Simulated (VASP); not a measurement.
A run of VASP 6.6.1:

Contents of INCAR:

```
SYSTEM = AlGaN2
ALGO     = Normal         ! electronic algorithm
EDIFF    = 1E-6           ! SCF threshold, eV
ENCUT    = 520            ! plane-wave cutoff, eV
GGA      = PE             ! functional
ISIF     = 2              ! what is computed and relaxed
ISMEAR   = 0              ! smearing method
KPAR     = 2            
LASPH    = .TRUE.         ! aspherical terms in the spheres
LCHARG   = .TRUE.         ! write CHGCAR
LREAL    = .FALSE.        ! projectors in reciprocal space
LVHAR    = .TRUE.       
LWAVE    = .FALSE.        ! write WAVECAR
NELM     = 100            ! most SCF steps
PREC     = Accurate       ! precision mode
SIGMA    = 0.05           ! smearing width, eV
```

File KPOINTS:

```
k-points
0
G
  7 5 4
  0 0 0
```

POSCAR

```
AlGaN2
1.0
    3.1377822191      0.0000000000      0.0000000000
    0.0000000000      4.4374941700      0.0000000000
    0.0000000000      0.0000000000      6.2775968299
Al N Ga
2 4 2
Direct
    0.0000000000      0.0000000000      0.0000000000
    0.5000000000      0.5000000000      0.2413877350
    0.0000000000      0.2500000000      0.2413877350
    0.5000000000      0.7500000000      0.0000000000
    0.0000000000      0.2500000000      0.7413877350
    0.5000000000      0.7500000000      0.4827754699
    0.0000000000      0.0000000000      0.4827754699
    0.5000000000      0.5000000000      0.7413877350
```

Potentials or basis: VASP PAW PBE potentials, release 64 (Al, N, Ga_d).

The run is started by

```console
$ cat potpaw_PBE.64/Al/POTCAR potpaw_PBE.64/N/POTCAR potpaw_PBE.64/Ga_d/POTCAR > POTCAR
$ mpirun -np 2 vasp_std > vasp.out
```

Hardware: 2 MPI ranks on AMD EPYC 7R13 Processor (Zen 3), on a shared host.

Question: Estimate the wall time of this run.

Answer: Run time: 77 s on 2 MPI ranks on AMD EPYC 7R13 Processor (Zen 3), with other jobs on the host, peak memory 0.23 GiB a rank. Counts: scf iterations 15, k points 44.
